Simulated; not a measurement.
Theory: DFT PBE, scalar-relativistic, plane waves, PAW, and for the lanthanide a 4f-in-core norm-conserving potential. Settings: cutoff 690 eV, Γ-centred meshes spaced at most about 0.3 Å⁻¹, and about 0.25 Å⁻¹ or finer for metals (2π included), Gaussian smearing. No spin polarisation.

Each guess is relaxed in cell and atoms at zero pressure, on a coarse mesh first where it starts far from rest and then on a converged one. The steps can't lower the symmetry of the start, but it can rise. Energies are static (0 K, no zero-point motion).

Two unrelaxed guesses for SrSmBr4:

A.

```yaml
crystal:
  lattice:
    - [0.00000, 4.74038, 4.74038]
    - [4.74038, 0.00000, 4.74038]
    - [4.74038, 4.74038, 0.00000]
  atoms:
    - { symbol: Sr, position: [0.75000, 0.75000, 0.75000] }
    - { symbol: Sm, position: [0.00000, 0.00000, 0.00000] }
    - { symbol: Br, position: [0.37500, 0.37500, 0.87500] }
    - { symbol: Br, position: [0.37500, 0.87500, 0.37500] }
    - { symbol: Br, position: [0.87500, 0.37500, 0.37500] }
    - { symbol: Br, position: [0.37500, 0.37500, 0.37500] }
```

B.

```yaml
crystal:
  lattice:
    - [4.62309, 0.00000, 0.00000]
    - [0.00000, 4.62309, 0.00000]
    - [0.00000, 0.00000, 7.79963]
  atoms:
    - { symbol: Sr, position: [0.50000, 0.50000, 0.50000] }
    - { symbol: Sm, position: [0.00000, 0.00000, 0.00000] }
    - { symbol: Br, position: [0.00000, 0.00000, 0.60133] }
    - { symbol: Br, position: [0.50000, 0.50000, 0.10248] }
    - { symbol: Br, position: [0.50000, 0.50000, 0.89752] }
    - { symbol: Br, position: [0.00000, 0.00000, 0.39867] }
```

Task: Do they relax into the same structure? If not, which is lower?

Result: No. B ends lower, by 1.37 eV/atom. A: F-43m at 35.5 Å³/atom → F-43m at 31.9 Å³/atom; B: P4/mmm at 27.8 Å³/atom → P4/mmm at 34.0 Å³/atom. Counting Br atoms around Sm and Sr (those within 1.25 times the shortest such distance or 1.15 times the sum of covalent radii, 1.27 where that leaves under three; the shortest distance is added where it exceeds 1.18 times the sum of covalent radii), the end of A has Sr 12 from 3.8 Å, Sm 12 from 3.8 Å and the end of B has Sr 8, Sm 8. End of A. Conventional cell: a = 9.149 Å. Sr has 12 Br at 3.79 Å and 4 Sm at 3.96 Å; Sm has 12 Br at 3.79 Å and 4 Sr at 3.96 Å; around Br lie 6 Br at 3.23–3.24 Å, 3 Sm at 3.79 Å and 3 Sr at 3.79 Å. End of B. Conventional cell: a = 3.718 Å, c = 14.759 Å. Around Sr lie 8 Br at 3.16 Å and 4 Sr at 3.72 Å; Sm is surrounded by 8 Br at 3.13 Å and 4 Sm at 3.72 Å; Br on its first site has 4 Sr at 3.16 Å and 5 Br at 3.52–3.72 Å; 1 more site not described.

Ends held by symmetry can be saddle points. Weakly bound directions are ill-defined at this level, which has no dispersion term (P4/mmm), and this can change margins and order among such cells. In P4/mmm, F-43m an odd number of valence electrons (the lanthanide is held trivalent, its 4f shell in the core) allows no gap without spin; another valence of the lanthanide, a larger cell or a magnetic state could open one.

The lanthanide is trivalent by construction, without f bands, f moments or other valences.
